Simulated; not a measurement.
Method: DFT PBE, scalar-relativistic, plane waves, PAW. Settings: cutoff 420 eV, Γ-centred meshes spaced at most about 0.3 Å⁻¹ (2π included), Gaussian smearing. No spin polarisation.

Each guess is relaxed in cell and atoms at zero pressure, on a coarse mesh first where it starts far from rest and then on a converged one. The steps can't lower the symmetry of the start, but it can rise. Energies are static (0 K, no zero-point motion).

Two unrelaxed guesses for Al3BAs4:

Guess 1.

```
Al B As
1.0
     3.74955    0.00000    0.00000
    -1.87477    3.24720    0.00000
     0.00000    0.00000   12.32452
Al B As
3 1 4
Direct
  0.33333 0.66667 0.00034
  0.33333 0.66667 0.50034
  0.66667 0.33333 0.75034
  0.66667 0.33333 0.25034
  0.33333 0.66667 0.18766
  0.33333 0.66667 0.68766
  0.66667 0.33333 0.43766
  0.66667 0.33333 0.93766
```

Guess 2.

```
Al B As
1.0
     3.75755    0.00000    0.00000
     0.00000    3.75755    0.00000
     0.00000    0.00000   10.62795
Al B As
3 1 4
Cartesian
  1.8788 1.8788 2.6570
  0.0000 0.0000 5.3140
  1.8788 1.8788 7.9710
  0.0000 0.0000 0.0000
  1.8788 0.0000 3.9855
  0.0000 1.8788 6.6425
  1.8788 0.0000 9.2995
  0.0000 1.8788 1.3285
```

**Question.** Do they relax into the same structure? If not, which is lower?

**Answer.** No. Guess 2 ends lower, by 24 meV/atom. Guess 1: P3m1 at 18.8 Å³/atom → P3m1 at 21.1 Å³/atom; Guess 2: P-4m2 at 18.8 Å³/atom → P-4m2 at 21.0 Å³/atom. Counting As atoms around Al and B (those within 1.25 times the shortest such distance or 1.15 times the sum of covalent radii; a plus sign parts nearer from farther groups), the end of guess 1 has Al 4, B 1+3 and the end of guess 2 has Al 4, B 4. End of guess 1. Conventional cell: a = 3.882 Å, c = 12.962 Å. Al on its first site has 4 As at 2.42–2.50 Å; B is surrounded by 1 As at 2.11 Å and 3 As at 2.34 Å; As on its first site is surrounded by 3 B at 2.34 Å and 1 Al at 2.50 Å; 5 more sites not described. End of guess 2. Conventional cell: a = 3.861 Å, c = 11.255 Å. Around Al on a site of symmetry 2mm lie 4 As at 2.44–2.45 Å; B is surrounded by 4 As at 2.24 Å; As on its first site is surrounded by 4 Al at 2.44 Å; 2 more sites not described.

Cells without such a test can be saddle points. Shaken at random and relaxed again, the end of guess 2 came back. Neither end is the lowest form computed: that has Al and B ordered on zinc blende sites, space group P-43m (No. 215) and lies 16 meV/atom below the better end. Some types were kept out of the candidates beforehand, so the set may lack a known form.
